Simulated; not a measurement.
Theory: DFT PBE, scalar-relativistic, plane waves, PAW. Settings: cutoff 420 eV, Γ-centred meshes spaced at most about 0.3 Å⁻¹, and about 0.25 Å⁻¹ or finer for metals (2π included), Gaussian smearing. No spin polarisation.

Each guess is relaxed in cell and atoms at zero pressure, on a coarse mesh first where it starts far from rest and then on a converged one. The steps can't lower the symmetry of the start, but it can rise. Energies are static (0 K, no zero-point motion).

Two unrelaxed guesses for AlHCl4:

Guess 1.

```xyz
6
Lattice="0.0000 4.1193 4.1193 4.1193 0.0000 4.1193 4.1193 4.1193 0.0000" Properties=species:S:1:pos:R:3 pbc="T T T"
Al    4.1193    4.1193    4.1193
H     2.0596    2.0596    2.0596
Cl    5.1479    7.2099    5.1479
Cl    7.2099    7.2099    7.2099
Cl    5.1479    5.1479    7.2099
Cl    7.2099    5.1479    5.1479
```

Guess 2.

```xyz
6
Lattice="4.0433 0.0000 0.0000 0.0000 4.0433 0.0000 0.0000 0.0000 6.8682" Properties=species:S:1:pos:R:3 pbc="T T T"
Al    2.0217    2.0217    3.4341
H     0.0000    0.0000    0.0000
Cl    0.0000    0.0000    4.1560
Cl    2.0217    2.0217    0.7230
Cl    2.0217    2.0217    6.1453
Cl    0.0000    0.0000    2.7122
```

Problem. Where do they end, and which end is lower?

Solution. Guess 2 ends lower, by 1.42 eV/atom. Guess 1: F-43m at 23.3 Å³/atom → F-43m at 23.9 Å³/atom; Guess 2: P4/mmm at 18.7 Å³/atom → P4/mmm at 31.7 Å³/atom. Counting Cl or H atoms around Al (for each partner element, those within 1.25 times its shortest distance or 1.15 times the sum of covalent radii, where it is the nearest in units of that sum or under 1.3; the shortest distance is added where it is long for a bond), the end of guess 1 has Al 12 from 3.4 Å and the end of guess 2 has Al 2. End of guess 1. Conventional cell: a = 8.312 Å. Around Al lie 12 Cl at 3.45 Å and 4 H at 3.60 Å (long contacts); H has 12 Cl at 3.44 Å and 4 Al at 3.60 Å (long contacts); Cl is surrounded by 6 Cl at 2.92–2.96 Å, 3 H at 3.44 Å and 3 Al at 3.45 Å (long contacts). End of guess 2. Conventional cell: a = 5.199 Å, c = 7.027 Å. Al is surrounded by 2 Cl at 2.00 Å; H has 2 Cl at 1.59 Å; Cl on its first site is surrounded by 1 H at 1.59 Å; 1 more site not described.

Ends held by symmetry can be saddle points. No dispersion correction is applied, so the spacing and binding between layers, chains or molecules are poorly described (P4/mmm), and this can change margins and order among such cells. With hydrogen, zero-point motion can shift such differences by 10 meV/atom or more.
